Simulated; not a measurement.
## Band table of NiBi

```yaml
crystal:
  lattice:
    - [4.18435, 0.00000, 0.00000]
    - [-2.09218, 3.62376, 0.00000]
    - [0.00000, 0.00000, 5.24815]
  atoms:
    - { symbol: Ni, position: [0.00000, 0.00000, 0.50000] }
    - { symbol: Ni, position: [0.00000, 0.00000, 0.00000] }
    - { symbol: Bi, position: [0.33333, 0.66667, 0.25000] }
    - { symbol: Bi, position: [0.66667, 0.33333, 0.75000] }
```

The cell comes from a relaxation on PAW files under the same functional, begun from a database entry that needn't be the ground state.

All numbers are PBE results (non-relativistic) from the program, with a Γ-centred 10×10×7 k mesh, Fermi–Dirac smearing of 0.05 eV, no spin polarisation. Methods: LAPW: all electrons, basis error target 0.5 meV/atom.

This run: no relativity.

Spin polarisation is left out, though a magnetic state may lie lower.

Path points, in fractions of the reciprocal vectors: Γ (0.000, 0.000, 0.000), M (0.500, 0.000, 0.000), K (0.333, 0.333, 0.000), A (0.000, 0.000, 0.500), L (0.500, 0.000, 0.500), H (0.333, 0.333, 0.500). Levels in eV from the Fermi level; bands 41 to 64, counted from the lowest band of the run. The gap is zero, the pressure -1.22 GPa.

```
# k(1/Å) point b41 b42 b43 b44 b45 b46 b47 b48 b49 b50 b51 b52 b53 b54 b55 b56 b57 b58 b59 b60 b61 b62 b63 b64
0.000 Γ -11.55 -6.62 -5.64 -3.58 -3.58 -2.84 -2.35 -2.35 -1.92 -1.92 -1.22 -1.22 -0.07 0.48 0.48 2.02 2.02 3.05 4.14 4.63 6.06 6.06 6.77 6.77
0.217 - -11.37 -6.67 -5.44 -3.61 -3.54 -2.91 -2.46 -2.42 -2.01 -1.89 -1.23 -1.22 -0.66 -0.17 -0.14 1.59 2.69 3.65 4.27 4.95 5.98 6.21 6.27 6.33
0.433 - -10.83 -6.91 -4.85 -4.05 -3.44 -3.07 -2.61 -2.59 -2.23 -1.84 -1.65 -1.25 -1.22 -1.06 -0.37 0.91 2.36 3.46 3.80 5.42 5.65 5.96 6.55 6.97
0.650 - -9.98 -7.62 -4.82 -3.95 -3.27 -2.95 -2.77 -2.61 -2.49 -1.96 -1.78 -1.73 -1.26 -1.21 -0.98 0.19 1.31 3.13 3.76 5.17 5.25 5.69 8.49 8.54
0.867 M -9.15 -8.48 -5.07 -3.16 -3.07 -2.88 -2.87 -2.85 -2.54 -2.05 -1.99 -1.75 -1.53 -1.26 -1.21 -0.17 1.01 2.93 3.83 5.00 5.20 5.54 10.13 10.72
0.992 - -9.10 -8.44 -5.16 -3.37 -3.28 -3.04 -2.89 -2.59 -2.38 -1.98 -1.96 -1.67 -1.53 -1.26 -1.21 -0.01 0.91 3.17 3.18 3.98 6.31 6.43 9.38 9.88
1.117 - -8.96 -8.34 -5.50 -3.77 -3.49 -2.95 -2.90 -2.52 -2.08 -1.95 -1.87 -1.53 -1.44 -1.25 -1.22 0.31 0.56 2.18 3.19 3.95 7.58 7.87 8.34 8.90
1.242 - -8.74 -8.27 -5.98 -3.89 -3.68 -2.88 -2.85 -2.50 -1.95 -1.86 -1.75 -1.52 -1.25 -1.23 -1.08 -0.02 0.61 1.36 2.79 5.15 7.39 7.74 9.09 9.38
1.367 K -8.43 -8.43 -6.21 -3.82 -3.82 -2.83 -2.83 -2.50 -1.90 -1.90 -1.62 -1.51 -1.24 -1.24 -0.62 -0.62 0.87 0.87 2.68 6.31 6.89 6.89 9.72 10.80
1.618 - -9.51 -7.68 -5.47 -3.92 -3.53 -3.51 -2.62 -2.52 -2.11 -2.00 -1.69 -1.66 -1.25 -1.22 -0.85 0.56 1.15 1.44 3.01 5.19 5.47 8.55 8.89 10.14
1.868 - -10.60 -7.01 -4.60 -4.08 -3.77 -3.31 -2.58 -2.56 -2.32 -1.86 -1.80 -1.29 -1.25 -1.22 -0.43 1.82 2.03 2.13 3.98 4.58 4.87 7.14 7.38 8.88
2.118 - -11.31 -6.68 -5.37 -3.61 -3.55 -2.94 -2.48 -2.45 -2.04 -1.88 -1.23 -1.22 -0.86 -0.40 -0.16 1.87 2.43 3.50 4.59 4.91 5.54 6.12 6.49 6.60
2.369 Γ -11.55 -6.62 -5.64 -3.58 -3.58 -2.84 -2.35 -2.35 -1.92 -1.92 -1.22 -1.22 -0.07 0.48 0.48 2.02 2.02 3.05 4.14 4.63 6.06 6.06 6.77 6.77
2.518 - -11.46 -7.43 -4.77 -3.52 -3.52 -2.79 -2.32 -2.32 -1.99 -1.99 -1.32 -1.32 -0.11 0.64 0.64 2.02 2.02 3.18 3.80 4.68 5.81 5.81 6.45 6.45
2.668 - -11.20 -8.46 -3.58 -3.38 -3.38 -2.65 -2.23 -2.23 -2.21 -2.21 -1.52 -1.52 -0.15 1.01 1.01 2.01 2.01 2.99 3.56 4.80 5.36 5.36 5.82 5.82
2.817 - -10.76 -9.38 -3.15 -3.15 -2.68 -2.52 -2.52 -2.48 -2.09 -2.09 -1.72 -1.72 0.09 1.42 1.42 1.94 1.94 1.95 4.18 4.96 5.04 5.04 5.28 5.28
2.967 A -10.15 -10.15 -2.85 -2.85 -2.85 -2.85 -2.39 -2.39 -1.91 -1.91 -1.91 -1.91 0.87 0.87 1.75 1.75 1.75 1.75 4.87 4.87 4.99 4.99 4.99 4.99
3.184 - -9.99 -9.99 -3.21 -3.21 -2.86 -2.86 -2.34 -2.34 -1.93 -1.93 -1.91 -1.91 0.42 0.42 1.36 1.36 1.39 1.39 4.41 4.41 5.69 5.69 5.82 5.82
3.401 - -9.50 -9.50 -4.12 -4.12 -2.89 -2.89 -2.33 -2.33 -1.96 -1.96 -1.89 -1.89 -0.71 -0.71 0.71 0.71 1.49 1.49 4.33 4.33 7.24 7.24 7.44 7.44
3.617 - -8.80 -8.80 -5.26 -5.26 -2.94 -2.94 -2.44 -2.44 -1.92 -1.92 -1.85 -1.85 -1.41 -1.41 0.24 0.24 1.59 1.59 4.76 4.76 8.04 8.04 9.08 9.08
3.834 L -8.35 -8.35 -5.90 -5.90 -2.96 -2.96 -2.51 -2.51 -1.83 -1.83 -1.82 -1.82 -1.66 -1.66 0.07 0.07 1.62 1.62 5.14 5.14 7.39 7.39 10.24 10.24
3.959 - -8.32 -8.32 -5.84 -5.84 -3.17 -3.17 -2.48 -2.48 -1.86 -1.86 -1.81 -1.81 -1.63 -1.63 -0.33 -0.33 2.24 2.24 5.23 5.23 7.43 7.43 9.77 9.77
4.084 - -8.23 -8.23 -5.67 -5.67 -3.69 -3.69 -2.44 -2.44 -1.90 -1.90 -1.83 -1.83 -1.54 -1.54 -0.81 -0.81 3.28 3.28 5.56 5.56 7.55 7.55 8.92 8.92
4.209 - -8.12 -8.12 -5.39 -5.39 -4.31 -4.31 -2.43 -2.43 -1.91 -1.91 -1.85 -1.85 -1.43 -1.43 -1.11 -1.11 4.07 4.07 6.30 6.30 7.71 7.71 8.15 8.15
4.335 H -8.06 -8.06 -5.18 -5.18 -4.68 -4.68 -2.43 -2.43 -1.91 -1.91 -1.87 -1.87 -1.33 -1.33 -1.26 -1.26 4.33 4.33 7.13 7.13 7.51 7.51 7.93 7.93
4.585 - -8.46 -8.46 -5.17 -5.17 -3.89 -3.89 -2.41 -2.41 -1.94 -1.94 -1.81 -1.81 -1.41 -1.41 -0.96 -0.96 3.67 3.67 5.94 5.94 6.83 6.83 8.21 8.21
4.835 - -9.30 -9.30 -4.31 -4.31 -3.11 -3.11 -2.34 -2.34 -1.95 -1.95 -1.87 -1.87 -0.77 -0.77 -0.40 -0.40 2.56 2.56 4.99 4.99 5.84 5.84 8.80 8.80
5.085 - -9.93 -9.93 -3.31 -3.31 -2.87 -2.87 -2.33 -2.33 -1.93 -1.93 -1.91 -1.91 0.36 0.36 0.82 0.82 1.74 1.74 4.58 4.58 5.21 5.21 6.54 6.54
5.336 A -10.15 -10.15 -2.85 -2.85 -2.85 -2.85 -2.39 -2.39 -1.91 -1.91 -1.91 -1.91 0.87 0.87 1.75 1.75 1.75 1.75 4.87 4.87 4.99 4.99 4.99 4.99
```

The run behind this (4 atoms in its input) needed 54 s of wall time on 2 threads of Arm Neoverse V2, with a peak memory of 0.85 GiB. Command: `dft run input.yaml --threads 2 --pin off --max-ram 6144MiB --backend cpu --events-out ev --progress --plain --runs-dir out`. The host was shared, so the time is rough. The program was a development build.
